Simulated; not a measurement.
Two free-standing sheets computed with an electronic-structure code: MoSi2As4 (MoSi2N4-type monolayer, relaxed with r2SCAN, a = 3.601 Å); PdS2 (1T monolayer, relaxed with r2SCAN, a = 3.513 Å). Levels count from the vacuum; they are Kohn-Sham or hybrid levels of free sheets, without interface dipoles, strain from stacking or quasiparticle shifts. No spin polarisation and no zero-point or thermal terms; whether a cell exists isn't addressed.

| level | MoSi2As4 valence top (eV) | MoSi2As4 conduction bottom (eV) | PdS2 valence top (eV) | PdS2 conduction bottom (eV) |
| --- | --- | --- | --- | --- |
| PBE | -4.84 | -4.24 | -6.29 | -5.06 |
| r2SCAN | -5.04 | -4.37 | -6.58 | -5.20 |
| HSE06 | -5.15 | -4.29 | -6.80 | -5.01 |
| PBE0 | -5.44 | -4.01 | -7.15 | -4.72 |

**Work out the band offsets of the pair with HSE06.** Valence offset: -5.15 − (-6.80) = 1.65 eV, with MoSi2As4 on top. Conduction offset: |-4.29 − (-5.01)| = 0.72 eV, with PdS2 lower.

**Which type of alignment is that, and where do carriers collect?** Type II: holes collect in MoSi2As4 and electrons in PdS2, across an interlayer gap of -5.01 − (-5.15) = 0.14 eV. The levels disagree: PBE type III, r2SCAN type III, HSE06 type II, PBE0 type II.

**What is the lattice mismatch?** (3.513 − 3.601)/3.601 = -2.4 %, so a stack forms a moiré pattern or strains both layers.

**Do the edges of PdS2 straddle the water redox levels at pH 0, −4.44 and −5.67 eV?** The conduction bottom, -5.01 eV, lies 0.57 eV below H⁺/H₂, and the valence top, -6.80 eV, 1.13 eV below O₂/H₂O: no.

Spin-orbit coupling is left out.

Where an edge lies off the special points, it is a point of the mesh or the k point where a search put PBE's edge or least direct gap, reused for the other functionals, whose own edges may lie a little apart; PBE's own value is read along its path and can be a few hundredths of an eV high.

The meshes of the hybrids are coarse, so their gaps aren't converged to the digits shown.

Time and hardware: 12 timed runs behind this (inputs of 3 to 7 atoms) took 4.6 s to 11 min of wall time each (median 42 s), on 2 to 4 threads of AMD EPYC 7R13 (Zen 3) or Arm Neoverse V2, plus one NVIDIA H100 GPU for 4 of the runs. For example: PBE band structure (2 runs), 4.6 to 21 s each on 2 to 4 threads; PBE0 single point (2 runs), 50 s to 11 min each on 2 to 4 threads, plus one NVIDIA H100 GPU for one of the runs. The times give a sense of scale, and aren't a controlled comparison. The hosts were shared with other jobs. The program was a development build.
